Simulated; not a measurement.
Input

```yaml
crystal:
  lattice:
    - [14.0, 0.0, 0.0]
    - [0.0, 14.4, 0.0]
    - [0.0, 0.0, 14.8]
  atoms:
    - { symbol: Ir, position: [0.5, 0.5, 0.5], spin: 1.0 }
  symmetry: { detect: false, time_reversal: true }
hamiltonian:
  xc: blyp
  pseudopotentials:
    kind: paw
    paw:
      Ir: "pseudopotentials/Ir.paw"
basis:
  ecutwfc: 420
  fft_grid_basis: typed
kpoints:
  mp_grid: { grid: [1, 1, 1], shift: [0, 0, 0] }
magnetization:
  spin_polarized: true
scf:
  occupations: { method: fermi_dirac, width: 0.01 }
```

Terminal output

```
Engine: dft, aarch64-unknown-linux-gnu
Pseudopotentials: kind: paw
Pseudopotential: Ir, paw, valence charge 17, recommended cutoff 420 eV (normal) 
Functional definition: BLYP
  parameter beta = 0.0042
  parameter a = 0.04918
  parameter b = 0.132
  parameter c = 0.2533
  parameter d = 0.349
  exchange = b88_x(beta = beta)
  correlation = lyp_c(a = a, b = b, c = c, d = d)
Crystal: 1 atoms, lattice volume = 2983.680 Å³
Basis set: ecut = 420 eV, 58327 PW (Γ), exchange–correlation on 192×200×200 points (8 copies of the dense FFT grid, shifted against one another)
Bands: 13, of which v1, the nominal top of the filled ones, is band 9 counted from 1 (8 counted from 0)
Symmetry: 1 space group operations
k-points: 1
Non-local potential: Ir, projectors of the file, l = 0: 3, l = 1: 2, l = 2: 2, l = 3: 1
PAW form: soft (Blöchl's): semilocal exchange-correlation on the pseudo side does not see the compensation charge
PAW frozen core: Ir, regenerated for the run's functional, and the local potential with it (the file was generated under x = pbe(κ = 0.804, μ = 0.2195149727645171), c = pbe(β = 0.06672455060314922))
PAW one-centre angular grid: Ir, 590 points (default); XC on 64 Gauss nodes
Initial density: superposition of atomic densities (neutral atoms: chi_scale 0, normalization atom)
Starting moments: Σ|m| = 1 μB on 1 of 1 site
Initial wavefunctions: pseudopotential atomic-orbital guess
Functional: x = b88, c = lyp
iter 1 solved again at ethr=8.78e-6 eV; its pass at ethr=3.10e-3 eV (dr2=1.49e-3 eV) is discarded
SCF iter   1: F=—  HF=-11954.561294 eV  |F-HF|=—  |Δ(HF+E_count)|=         —  Δρ=6.58e-3 (↑6.58e-3 ↓6.43e-3)  dr2=1.46e-3  dr2_m=1.16e0  M=3.000 μB ∫|m|=3.004 μB  β_m=0.30  ethr=8.78e-6  ⟨swp⟩=3.0  Hψ=222  notcnv=0
Mixer restart at iter 1: flushing history
spin=Collinear: Resta preconditioning applied to the charge; magnetization (m = ρ↑ − ρ↓) channel mixes plain (no charge-response kernel on spin).
SCF iter   2: F=—  HF=-11954.407616 eV  |F-HF|=—  |Δ(HF+E_count)|=   1.54e-1  Δρ=4.66e-3 (↑4.66e-3 ↓4.39e-3)  dr2=4.27e-3  dr2_m=5.60e-1  M=3.000 μB ∫|m|=3.005 μB  β_m=0.64  ethr=8.59e-6  ⟨swp⟩=3.5  Hψ=61  notcnv=0
...
SCF iter  39: F=-11954.615604 eV  HF=-11954.615604 eV  |F-HF|=8.46e-10  |Δ(HF+E_count)|=   2.08e-8  Δρ=4.52e-7 (↑1.30e-7 ↓4.52e-7)  dr2=5.41e-9  dr2_m=1.54e-9  M=3.000 μB ∫|m|=3.025 μB  β_m=0.87  ethr=3.04e-10  ⟨swp⟩=2.0  Hψ=42  notcnv=0
iter 40 did not close the SCF: its close was put off for the exchange–correlation potential of the local minority spin (scf_convergence_deferred on its scf_iter line)
SCF iter  40: F=-11954.615604 eV  HF=-11954.615604 eV  |F-HF|=2.18e-11  |Δ(HF+E_count)|=   1.28e-9  Δρ=3.82e-7 (↑2.48e-8 ↓3.82e-7)  dr2=1.87e-9  dr2_m=1.08e-9  M=3.000 μB ∫|m|=3.025 μB  β_m=0.94  ethr=3.18e-11  ⟨swp⟩=1.0  Hψ=80  notcnv=0
iter 41 met the thresholds in force, and the SCF goes on: an eigenvalue changes by 4.08 meV, over its tolerance of 1.00 meV (output.eigenvalues, Limitations)
SCF iter  41: F=-11954.615604 eV  HF=-11954.615604 eV  |F-HF|=3.63e-9  |Δ(HF+E_count)|=   2.71e-9  Δρ=6.29e-7 (↑3.42e-8 ↓6.29e-7)  dr2=8.84e-9  dr2_m=2.75e-9  M=3.000 μB ∫|m|=3.025 μB  β_m=0.97  ethr=1.10e-11  ⟨swp⟩=1.0  Hψ=77  notcnv=0
iter 42 met the thresholds in force, and the SCF goes on: an eigenvalue changes by 6.18 meV, over its tolerance of 1.00 meV (output.eigenvalues, Limitations)
SCF iter  42: F=-11954.615604 eV  HF=-11954.615604 eV  |F-HF|=9.19e-9  |Δ(HF+E_count)|=   1.81e-9  Δρ=8.03e-7 (↑7.40e-8 ↓8.03e-7)  dr2=1.88e-8  dr2_m=4.39e-9  M=3.000 μB ∫|m|=3.025 μB  β_m=1.00  ethr=1.10e-11  ⟨swp⟩=1.0  Hψ=79  notcnv=0
Mixer restart at iter 42: flushing history
iter 43 met the thresholds in force, and the SCF goes on: an eigenvalue changes by 2.42 meV, over its tolerance of 1.00 meV (output.eigenvalues, Limitations)
SCF iter  43: F=-11954.615604 eV  HF=-11954.615604 eV  |F-HF|=1.21e-8  |Δ(HF+E_count)|=   2.16e-9  Δρ=7.50e-7 (↑1.41e-7 ↓7.50e-7)  dr2=2.25e-8  dr2_m=3.57e-9  M=3.000 μB ∫|m|=3.025 μB  β_m=1.00  ethr=1.10e-11  ⟨swp⟩=1.0  Hψ=86  notcnv=0  κ⁻¹=1.0e0(r=1)
SCF iter  44: F=-11954.615604 eV  HF=-11954.615604 eV  |F-HF|=2.36e-10  |Δ(HF+E_count)|=   1.68e-9  Δρ=3.08e-7 (↑2.14e-8 ↓3.08e-7)  dr2=9.68e-10  dr2_m=7.31e-10  M=3.000 μB ∫|m|=3.025 μB  ethr=1.10e-11  ⟨swp⟩=1.0  Hψ=79  notcnv=0
SCF 1 converged in 44 iterations: F = -11954.615604 eV  dr2 = 9.68e-10
iteration 44: the least curvature of the free energy that was read at this close is 0.001 (0.102 in the run's own bands): near zero (its residual is 0.007), and the free energy falls along no way that was tried (none was if the reading's last walks met no value under 0.05)
at 5 of the mixer's solves, the last at iteration 19, it left a direction of its history that read negative out of its fit and stepped the other way along it
SCF converged after 44 iterations
an eigenvalue changed by more than its tolerance at an iteration that met the thresholds in force, so the SCF went on 3 times, its first undamped step at iteration 42: the last check found none over its tolerance
Magnetization: 3.0000 μB (10.0000 up, 7.0000 down)
Absolute magnetization: 3.0252 μB (∫|ρ↑−ρ↓|, with the PAW one-centre terms)
Spin contamination: 0.0045 ħ² per cell (⟨S²⟩ above its minimum at these occupations)
Per-site moments (μB) at R_I (Å): [(3.0000082793757383, 5.775)]
Free energy (F): -11954.615604 eV
Harris-Foulkes:  -11954.615604 eV  (|F-HF|=2.36e-10)
Internal energy: -11954.611264 eV  (E = F + TS)
E sigma→0 (E₀):  -11954.613434 eV
Entropy (-TS):   -0.004340 eV (-4.340 meV/atom)
Fermi energy:    -5.446732 eV
--- Per-component energies (eV) ---
  E_band       = -575.897857
  E_kinetic    = 610.912341
  E_local      = -4697.735473  (includes V_loc(G=0)·N_el)
  E_nonlocal   = 78.333047
  E_hartree    = 1975.259408
  E_xc         = -257.427781
  E_vxc        = -285.095479  (∫ρ·V_xc dr)
  E_paw        = -9254.339784  (= ΣΔE_a)
  E_vpaw       = -232.832163  (= ΣTr[D̂ρ^β])
  E_aug_tail   = 0.000041  (compensation charges beyond the density's cutoff)
  E_ewald      = -409.763215
  E_core_change = 0.150151  (= ΣΔE_core)
  E_smearing   = -0.004340  (= −TS)
  E_closure    = 0.000000  (closes the sum)
  Σ components = -11954.615604   (vs F -11954.615604, Δ=0.00e0)
--- Band table (eV) ---
  k-point 0 ↑: bands = ["-97.5943", "-54.5260", "-54.5260", "-54.4893", "-7.5716", "-7.5713", "-7.2815", "-6.8098", "-6.8098", "-6.2548", "-1.1558", "-1.1552", "-0.9808"]
  k-point 0 ↓: bands = ["-96.3415", "-52.9691", "-52.9690", "-52.9028", "-5.9047", "-5.9046", "-5.4749", "-5.4186", "-5.2531", "-5.2531", "-0.8350", "-0.8210", "-0.8195"]
```

Launched by

```sh
dft run input.yaml --threads 4 --pin off --max-ram 8192MiB --backend cpu --events-out ev --progress --plain --runs-dir out
```

On 4 threads of Arm Neoverse V2 (shared host) this took about 62 s of wall time and 240 s of CPU time, with 1.7 GiB at the peak.
